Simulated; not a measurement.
Level of theory: DFT PBE, scalar-relativistic, plane waves, PAW. All cells share a 420 eV cutoff and Γ-centred k meshes spaced at most about 0.3 Å⁻¹ (about 0.25 or finer for metals, 2π included). No spin polarisation.

All energies are static (0 K, no zero-point motion).

Two relaxed structures of Zr4BeNb3:

A.

```yaml
crystal:
  lattice:
    - [3.05478, 1.76368, 4.88565]
    - [-3.05478, 1.76368, 4.88565]
    - [0.00000, -3.52735, 4.88565]
  atoms:
    - { symbol: Zr, position: [0.50000, 0.50000, 0.50000] }
    - { symbol: Zr, position: [0.00000, 0.00000, 0.50000] }
    - { symbol: Zr, position: [0.50000, 0.00000, 0.00000] }
    - { symbol: Zr, position: [0.00000, 0.50000, 0.00000] }
    - { symbol: Be, position: [0.00000, 0.00000, 0.00000] }
    - { symbol: Nb, position: [0.50000, 0.50000, 0.00000] }
    - { symbol: Nb, position: [0.00000, 0.50000, 0.50000] }
    - { symbol: Nb, position: [0.50000, 0.00000, 0.50000] }
```

B.

```yaml
crystal:
  lattice:
    - [-3.38690, 3.38690, 3.38690]
    - [3.38690, -3.38690, 3.38690]
    - [3.38690, 3.38690, -3.38690]
  atoms:
    - { symbol: Zr, position: [0.50000, 0.50000, 0.50000] }
    - { symbol: Zr, position: [0.50000, 0.00000, 0.00000] }
    - { symbol: Zr, position: [0.00000, 0.50000, 0.00000] }
    - { symbol: Zr, position: [0.00000, 0.00000, 0.50000] }
    - { symbol: Be, position: [0.00000, 0.00000, 0.00000] }
    - { symbol: Nb, position: [0.50000, 0.50000, 0.00000] }
    - { symbol: Nb, position: [0.50000, 0.00000, 0.50000] }
    - { symbol: Nb, position: [0.00000, 0.50000, 0.50000] }
```

Problem. Which is lower in energy, and by how much?

Solution. B is lower, by 105 meV/atom. A has space group R-3m (No. 166), 19.7 Å³/atom and no gap on its mesh; B has space group Im-3m (No. 229), 19.4 Å³/atom and no gap. Counting all near atoms (those within 1.25 times the shortest distance at each site; a plus sign parts nearer from farther groups), A has Zr 12, Be 12, Nb 12 and B has Zr 8+6, Be 8+6, Nb 8+6. Even the lower one lies +0.15 eV/atom against the reference forms of the elements (uncorrected), so neither is stable at this level. Both come from invented guesses. The lowest form computed isn't among them: it has space group P4/mmm (No. 123), 19.2 Å³/atom and lies 58 meV/atom below the best shown.

Cells relaxed within their symmetry can be saddle points. Some candidate types were left out of the draw beforehand, so a known form may be missing.
